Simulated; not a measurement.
## Settings compared: CdGa$_{2}$Se$_{4}$

Input:

```yaml
crystal:
  lattice:
    - [0.0, 5.730232, 0.0]
    - [5.730232, 0.0, 0.0]
    - [2.865116, 2.865116, -5.553425]
  atoms:
    - { symbol: Cd, position: [0.0, 0.0, 0.0] }
    - { symbol: Ga, position: [0.75, 0.25, 0.5] }
    - { symbol: Ga, position: [0.5, 0.5, 0.0] }
    - { symbol: Se, position: [0.395, 0.405, 0.73] }
    - { symbol: Se, position: [0.595, 0.125, 0.27] }
    - { symbol: Se, position: [0.875, 0.865, 0.73] }
    - { symbol: Se, position: [0.135, 0.605, 0.27] }
  symmetry: { tolerance: 0.0003 }
kpoints:
  mp_grid: { grid: [4, 4, 4], shift: [0, 0, 0] }
magnetization:
  spin_polarized: false
scf:
  occupations: { method: gaussian, width: 0.0202 }
hamiltonian:
  pseudopotentials: { kind: paw }
  xc: r2scan
basis:
  ecutwfc: 500
output:
  forces: true
  stress: true
  eigenvalues: true
```

Run with:

```bash
dft run input.yaml --threads 1 --pin off --max-ram 2560MiB --backend cpu --events-out ev --progress --plain --runs-dir out
```

Origin of the cell: a known structure type with other elements, at an estimated volume, so it need not be a known compound.

Output of this run (shortened):

```
Pseudopotentials: kind: paw
Pseudopotential: Cd, paw, valence charge 20, recommended cutoff 500 eV (meta_gga), Cd.paw
Pseudopotential: Ga, paw, valence charge 13, recommended cutoff 500 eV (meta_gga), Ga.paw
Pseudopotential: Se, paw, valence charge 16, recommended cutoff 500 eV (meta_gga), Se.paw
Functional definition: r2SCAN
  exchange = r2scan_x(k0 = k0, k1 = k1, a1 = a1)
  correlation = r2scan_c
Crystal: 7 atoms, lattice volume = 182.350 Å³
Basis set: ecut = 500 eV, 4653 PW (Γ), exchange–correlation on 180×180×216 points (64 copies of the dense FFT grid, shifted against one another)
Bands: 66, of which v1, the nominal top of the filled ones, is band 55 counted from 1 (54 counted from 0)
Symmetry: 4 space group operations
[… 11 lines left out …]
Initial density: superposition of atomic densities (neutral atoms: chi_scale 0, normalization atom), corrected by the library's trained network
Functional: x = r2scan, c = r2scan; τ floored in thin density (d = 2e-4 eV/Å³)
SCF iter   1: F=—  HF=-37766.420671 eV  Δρ=6.70e-3  dr2=4.47e-2  dr2_τ=2.80e-2  defer=3
SCF iter   2: F=—  HF=-37766.444681 eV  Δρ=2.74e-3  dr2=1.08e-2  dr2_τ=6.01e-4  defer=60
SCF iter   3: F=—  HF=-37766.445445 eV  Δρ=1.49e-3  dr2=2.22e-3  dr2_τ=9.24e-5  defer=32
SCF iter   4: F=—  HF=-37766.445635 eV  Δρ=2.48e-4  dr2=1.10e-4  dr2_τ=4.89e-6  defer=32
SCF iter   5: F=—  HF=-37766.445670 eV  Δρ=1.09e-4  dr2=2.07e-5  dr2_τ=5.43e-7  defer=32
SCF iter   6: F=—  HF=-37766.445617 eV  Δρ=2.25e-5  dr2=1.47e-6  dr2_τ=3.08e-8  defer=32
SCF iter   7: F=—  HF=-37766.445618 eV  Δρ=1.10e-5  dr2=1.76e-7  dr2_τ=1.13e-8  defer=32
SCF iter   8: F=-37766.445618 eV  HF=-37766.445618 eV  Δρ=2.93e-6  dr2=1.50e-8  dr2_τ=3.13e-10
SCF 1 converged in 8 iterations: F = -37766.445618 eV  dr2 = 1.50e-8
SCF converged after 8 iterations
Free energy (F): -37766.445618 eV
Harris-Foulkes:  -37766.445618 eV  (|F-HF|=8.96e-9)
Internal energy: -37766.445618 eV  (E = F + TS)
E sigma→0 (E₀):  -37766.445618 eV
Fermi energy:    7.227763 eV
--- Per-component energies (eV) ---
  E_band       = -2338.401701
  E_kinetic    = 1209.649347
  E_local      = -18492.546809  (includes V_loc(G=0)·N_el)
  E_nonlocal   = -1489.530938
  E_hartree    = 8883.312265
  E_xc         = -685.066807
  E_vxc        = -786.234039  (∫ρ·V_xc dr)
  E_paw        = -15818.018939  (= ΣΔE_a)
  E_vpaw       = -590.622628  (= ΣTr[D̂ρ^β])
  E_aug_tail   = -0.000891  (compensation charges beyond the density's cutoff)
  E_vtau       = 44.256714  (kinetic-family band-sum trace: ∫τ·v_τ [+ j·A + Jᵃ·Aᵃ] dr)
  E_ewald      = -11365.312854
  E_core_change = -8.929991  (= ΣΔE_core)
  E_smearing   = -0.000000  (= −TS)
  Σ components = -37766.445618   (vs F -37766.445618, Δ=0.00e0)
--- Forces (eV/Å), atoms counted from 1 ---
  atom   1  Cd    -0.000000    -0.000000     0.000000
  atom   2  Ga    -0.000000    -0.000000     0.000000
  atom   3  Ga    -0.000000    -0.000000     0.000000
  atom   4  Se     0.129980     0.137242     0.176691
  atom   5  Se     0.137242    -0.129980    -0.176691
  atom   6  Se    -0.129980    -0.137242     0.176691
  atom   7  Se    -0.137242     0.129980    -0.176691
  max |Σ_I F_I| component: 5.55e-17 eV/Å
--- Stress (GPa, compression-positive) ---
        0.551856       0.000001      -0.000000
       -0.000001       0.551856      -0.000000
       -0.000000       0.000000      -0.192553
  P = ⅓ Tr σ = 0.3037 GPa (3.037 kbar)
```

The same input was run again with these changes:

1. `hamiltonian.pseudopotentials` { kind: paw } → { kind: nc }; `hamiltonian.xc` r2scan → revpbe
2. `scf.mixing.algorithm` default → msr1; `scf.mixing.beta` default → 0.05; `scf.convergence.dr2_threshold` default → 1.0e-09
3. `basis.ecutwfc` 500 → "14.7 Ry"
4. `scf.convergence.dr2_threshold` default → 1.0e-11

```csv
run,end,SCF iterations,P (GPa),max force component (eV/Å),moment (μB),ΔE(σ→0) (meV/atom)
base,converged,8,0.30,0.177,–,0
1,converged,9,2.54,0.348,–,–
2,converged,11,0.30,0.177,–,0.00
3,converged,8,0.05,0.347,–,6109.82
4,converged,12,0.30,0.177,–,0.00
```

Energies are compared only where functional, datasets, charge and starting cell are the same.

Not properties of the system: run 3 (too coarse or loose: `basis.ecutwfc` = "14.7 Ry").

Run 1: forces of this functional can be a tenth off on datasets made under PBE; the cutoff lies below the datasets' advice.
Run 3: the cutoff lies below the datasets' advice.

Time of the base run: 40 s on 1 thread of Arm Neoverse V1, on a shared host, peak memory 0.89 GiB, from the program's own first density.
